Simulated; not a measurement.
Notes on InTeCl

```
Te In Cl
1.0
     7.16692    0.00000    0.00000
     0.00000    7.38827    0.00000
     3.39666    0.00000    7.20877
Te In Cl
4 4 4
Cartesian
  7.0594 0.9664 3.1820
  5.3893 4.6605 0.4224
  3.5042 6.4219 4.0268
  5.1743 2.7277 6.7863
  6.5468 2.2209 0.8514
  5.9019 5.9150 2.7530
  4.0168 5.1674 6.3574
  4.6617 1.4732 4.4557
  8.6094 0.7580 6.6054
  7.2360 4.4522 4.2078
  1.9542 6.6302 0.6034
  3.3276 2.9361 3.0010
```

The numbers come from plane-wave PAW DFT: r2SCAN, no spin polarisation, 500 eV, 4×4×4 Γ-centred k points, fermi-dirac occupations (width 0.1 eV). Nothing was relaxed.

**Electronic structure.** The gap is 2.48 eV, indirect (the least direct gap found is 2.51 eV).
**Formation energy.** -0.83 eV an atom against the elements' usual phases (free molecules for gases, crystals otherwise, with no correction for O₂ or N₂), so it is bound against them; other compounds may still compete. Relaxing would lower it.
**Band edges.** Within 0.7 eV of the edges, the states project mainly on Te p (67 %) and Cl p (22 %) below the gap and on In s (39 %) and Te p (35 %) above it.
**Stress.** The pressure is 3.0 GPa (compression positive), so with the atoms held at these fractions the cell would first expand; the forces are large, so a full relaxation may end otherwise. The principal stresses 1.8, 3.0, 4.0 GPa differ, so its shape would change too.
**Charges.** Bader charges in e: In +1.04, Te -0.37, Cl -0.67. In the mean In gives up most and Cl takes most.
**Contacts.** In–Cl at 2.46 Å: least valence density 0.45 e/Å³ and ELF 0.25 there. Te–In at 2.70 Å: least valence density 0.44 e/Å³ and ELF 0.54 there. Both are smooth PAW fields, read partly inside the augmentation spheres.
**Forces.** The largest is on Te1 (and as large on other atoms): 0.95 eV/Å, components (0.86, 0.15, 0.36). It makes 115° with the line to a nearest neighbour, In5 at 2.70 Å.

Origin: a known structure type with other elements, at an estimated volume, so it need not be a known compound. Caveats: no spin-orbit coupling, which can shift this gap by tenths of an eV.

Cost: the run behind this (12 atoms in its input) took 7.3 min of wall time on one thread (processor not recorded). The program was a development build.
